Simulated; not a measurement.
System: SnTe (rock salt type), 2 atoms in the cell.

```xyz
2
Lattice="0.0000 3.2050 3.2050 3.2050 0.0000 3.2050 3.2050 3.2050 0.0000" Properties=species:S:1:pos:R:3 pbc="T T T"
Sn    0.0000    0.0000    0.0000
Te    3.2050    3.2050    3.2050
```

These are results of r²SCAN, all-electron LAPW, point nucleus, not measurements.

k-mesh 6×6×6 Γ-centred; Fermi–Dirac smearing of 0.02 eV; no spin polarisation; no spin–orbit coupling.

**Question.** How large is the gap on this mesh, is it direct, and where do the band edges lie (fractions of the reciprocal vectors of this cell)?

**Answer.** 0.19 eV, direct at (0.000, 0.000, -0.500).

**Question.** List the levels near the gap at (0.000, 0.000, 0.000), (0.000, 0.000, 0.167), (0.000, 0.000, 0.333), (0.000, 0.000, -0.500), (0.000, 0.167, -0.333), (0.000, 0.333, 0.333), in eV from the top of the valence band (v1 is the highest filled band, c1 the lowest empty one).

**Answer.** 
| k | v4 | v3 | v2 | v1 | c1 | c2 | c3 |
| --- | --- | --- | --- | --- | --- | --- | --- |
| (0.000, 0.000, 0.000) | -4.90 | -2.30 | -2.30 | -2.30 | 3.36 | 3.36 | 3.36 |
| (0.000, 0.000, 0.167) | -6.01 | -2.25 | -2.25 | -1.53 | 2.33 | 2.33 | 2.42 |
| (0.000, 0.000, 0.333) | -7.65 | -2.08 | -2.08 | -0.65 | 0.98 | 0.98 | 1.09 |
| (0.000, 0.000, -0.500) | -8.48 | -1.95 | -1.95 | 0.00 | 0.19 | 0.40 | 0.40 |
| (0.000, 0.167, -0.333) | -7.97 | -3.67 | -2.08 | -0.95 | 0.77 | 0.95 | 3.43 |
| (0.000, 0.333, 0.333) | -6.85 | -3.66 | -3.51 | -3.51 | 2.93 | 3.78 | 4.33 |

A gap read on the mesh is an upper bound of this method's gap, since the mesh can miss a band edge. Spin–orbit coupling is left out; with heavy elements it can shift the gap and split levels by tenths of an eV. Semilocal functionals give gaps that mostly lie well below measured ones.
